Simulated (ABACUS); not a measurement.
Runs of ABACUS 3.10.1 on TaSe2. The cell holds a sheet with vacuum, 3 atoms: a = 3.472 Å, b = 3.472 Å, c = 30.336 Å, α = 90.00°, β = 90.00°, γ = 120.00°. The cell was built by a generator and needn't be a form met in nature.

```tsv
level	gap on the mesh (eV)	largest force (eV/Å)
PBEsol	none	0.27
LDA	none	0.61
BLYP	none	0.21
AM05	none	(a)
```

Alike in all rows: task single point; potentials or basis SG15 ONCV 1.2 PBE, plane waves; no spin polarisation; cell as given; k mesh 9 × 9 × 1; cutoff (eV) 1184; smearing fermi-dirac 0.05 eV.

Problem. Fill in the values left out.

Solution. (a) 0.28.

Caveats: the potentials were made for another functional, which shifts forces and pressure.

A k mesh can miss the band edges, and the runs leave out spin-orbit coupling on Se, Ta.

A gap of «none» marks a metal or a gap under the smearing width.

Runs at the PBE level aren't shown here.

Timing: 4 timed runs behind this (inputs of 3 atoms) took 4 to 4.8 min of wall time each, on 4 MPI ranks of Intel Xeon Platinum 8488C (Sapphire Rapids). The hosts were shared with other jobs, which can slow a run.
